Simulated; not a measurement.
Calculated with an electronic-structure code (gas phase, PBE0-D4/def2-TZVP geometries, no zero-point term in ΔE). CCSD(T)/CBS adds triple-zeta CCSD(T) − MP2 to the extrapolated MP2 energy (def2 sets, frozen cores). This one scheme is used for every species. DFT in def2-TZVPP. B3LYP here is the variant with VWN-RPA as its local correlation; programs differ in this. def2 core potentials past Kr. For Te outer-core shells are correlated without core-valence functions, which leaves a few kJ/mol of doubt a bond. Scalar relativity is left out up to krypton. Each species was taken in one conformer, which may not be the lowest.

Consider the formal exchange of groups at a Te–H bond: `[CH3][Zn][TeH]` + `CC(O)CO` → `[CH3][Zn][Te]C` + `OCCO`.

(1) Is it downhill or uphill in electronic energy at CCSD(T)/CBS, and by how much? (An estimate is asked.)

(2) What do these levels give: r2SCAN-D4, B3LYP-D4, ωB97M-V, PBE0, CCSD(T)/def2-TZVPP, CCSD/CBS(def2)? (An estimate is asked.)

Largest T1 diagnostic among the species: 0.013.

Results:

(1) The program gave: Uphill: ΔE = +22.6 kJ/mol.

(2) The program gave: r2SCAN-D4 25.1, B3LYP-D4 20.5, ωB97M-V 27.4, PBE0 24.2, CCSD(T)/def2-TZVPP 26.1, CCSD/CBS(def2) 24.5 kJ/mol.

In def2-TZVPP, CCSD(T) changes the Hartree–Fock value by −4.2 kJ/mol (the triples alone add −1.9 kJ/mol) and MP2 by −7.6 kJ/mol. From PBE to PBE0 (25 % exact exchange), in def2-TZVPP and without D4, ΔE moves by +5.2 kJ/mol.

Wall-clock times of runs on species here (7 to 13 atoms): PBE0-D4/def2-TZVPP single point (4 runs), 1.8 to 2.9 s each on 2 to 4 threads; PBE0-D4/def2-TZVP vibrational analysis (3 runs), 60 s to 2.5 min each on 4 threads. They ran on various AMD EPYC, Arm Neoverse and Intel Xeon processors. The hosts were shared with other jobs. The program was a development build.
